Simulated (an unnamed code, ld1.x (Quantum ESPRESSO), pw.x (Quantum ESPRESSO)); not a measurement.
Equation-of-state test of one TM potential (Mn (Z = 25))

ld1.x (Quantum ESPRESSO) 7.5 input, shortened:

```
&input
   title='Mn', zed=25., rel=1, dft='PW', iswitch=3,
   config='[Ar] 3d5 4s2 4p0'
 /
 &inputp
   pseudotype=2, tm=.true., lloc=0,
   nlcc=.true., new_core_ps=.true., rcore=1.45
 /
3
4P  2  1   0.00   0.00  3.35  3.35  0.0
3D  3  2   5.00   0.00  1.65  1.65  0.0
4S  1  0   2.00   0.00  2.35  2.35  0.0
 &test
   configts(1)='3d5 4s2 4p0'
 /
```

Crystal test: bcc Mn in pw.x 7.5, no spin, 17³ k-points, Fermi–Dirac smearing 0.01 Ry, cutoffs 170/680 Ry. The reference is all-electron LAPW (unnamed code) with the same functional, mesh and smearing; V0 and B0 come from Birch–Murnaghan fits to the pressures at five volumes. Errors are pseudo minus all-electron; Δ is the rms difference of the E(V) curves that follow from these fits, minima aligned, over ±6 % about the mean V0. Mesh and smearing are coarse, so the numbers serve the comparison and aren't converged zero-temperature values; the lattice is a test structure that the element need not adopt. Spin polarisation and strong correlation are left out, which matters for this element.

All-electron: a0 = 2.727 Å (V0 = 10.14 Å³/atom), B0 = 324.0 GPa.

How far does the potential miss the all-electron equation of state?

mean pressure error (GPa): +27.29. The pressure does not cross zero within the volumes sampled, so no fit is given. The largest radius (3.35 bohr) exceeds half the bond length (2.23 bohr), so the spheres overlap, which is one possible source of error among others. This is a poor potential for the solid. Atomic configuration tests: 3 of 9 tests not solved or not reliable.

```csv
V (Å³/atom),P all-electron (GPa),P pseudo (GPa)
9.631,18.89,51.44
9.885,8.92,38.56
10.138,0.21,27.24
10.391,-7.39,17.29
10.645,-14.02,8.54
```

At the middle volume, how do free energy and pressure move when the wave cutoff is lowered (ecutrho kept at four times it)?

```csv
cutoff (Ry),shift of F (meV/atom),shift of P (GPa)
76,+505.1,-61.92
102,+14.9,-0.16
136,+9.1,-0.14
```

Input at the middle volume:

```
&control
  calculation='scf', prefix='x', pseudo_dir='./', outdir='./tmp', tstress=.true., disk_io='low'
/
&system
  ibrav=0, nat=1, ntyp=1, ecutwfc=170, ecutrho=680, nbnd=11,
  occupations='smearing', smearing='fd', degauss=0.01
/
&electrons
  conv_thr=1e-09, mixing_beta=0.4, electron_maxstep=70
/
ATOMIC_SPECIES
Mn 1.0 Mn.UPF
CELL_PARAMETERS angstrom
  -1.36342347 1.36342347 1.36342347
  1.36342347 -1.36342347 1.36342347
  1.36342347 1.36342347 -1.36342347
ATOMIC_POSITIONS crystal
Mn 0.0000 0.0000 0.0000
K_POINTS automatic
17 17 17 0 0 0
```

```bash
pw.x < Mn.scf.in > Mn.scf.out
```

Lines of the output:

```
Message from routine setup:
     using ibrav=0 with symmetry is DISCOURAGED, use correct ibrav instead
     lattice parameter (alat)  =       4.4626  a.u.
     unit-cell volume          =      68.4146 (a.u.)^3
     number of electrons       =         7.00
     number of Kohn-Sham states=           11
     kinetic-energy cutoff     =     170.0000  Ry
     charge density cutoff     =     680.0000  Ry
     scf convergence threshold =      1.0E-09
     Exchange-correlation= PW
     number of k points=   165  Fermi-Dirac smearing, width (Ry)=  0.0100
     iteration #  1     ecut=   170.00 Ry     beta= 0.40
     total energy              =     -41.53588776 Ry
     estimated scf accuracy    <       0.03203476 Ry
     iteration #  2     ecut=   170.00 Ry     beta= 0.40
     total energy              =     -41.54108024 Ry
     estimated scf accuracy    <       0.00164601 Ry
     iteration #  3     ecut=   170.00 Ry     beta= 0.40
     total energy              =     -41.54100160 Ry
     estimated scf accuracy    <       0.00051571 Ry
     iteration #  4     ecut=   170.00 Ry     beta= 0.40
     total energy              =     -41.54100901 Ry
     estimated scf accuracy    <       0.00000014 Ry
     iteration #  5     ecut=   170.00 Ry     beta= 0.40
     total energy              =     -41.54100906 Ry
     estimated scf accuracy    <       0.00000007 Ry
     iteration #  6     ecut=   170.00 Ry     beta= 0.40
     total energy              =     -41.54100906 Ry
     estimated scf accuracy    <          1.6E-09 Ry
     iteration #  7     ecut=   170.00 Ry     beta= 0.40
     the Fermi energy is    15.9483 ev
!    total energy              =     -41.54100906 Ry
     estimated scf accuracy    <          3.2E-11 Ry
     smearing contrib. (-TS)   =      -0.00847341 Ry
     The total energy is F=E-TS. E is the sum of the following terms:
     one-electron contribution =      10.96104924 Ry
     hartree contribution      =       3.47076960 Ry
     xc contribution           =     -21.35875579 Ry
     ewald contribution        =     -34.60559870 Ry
     convergence has been achieved in   7 iterations
          total   stress  (Ry/bohr**3)                   (kbar)     P=      272.43
```

The run at the middle volume (165 k-points, 7 iterations) took about 52 s on one core of a shared host (Neoverse-V1, 32 threads, 247 GiB, load 26).
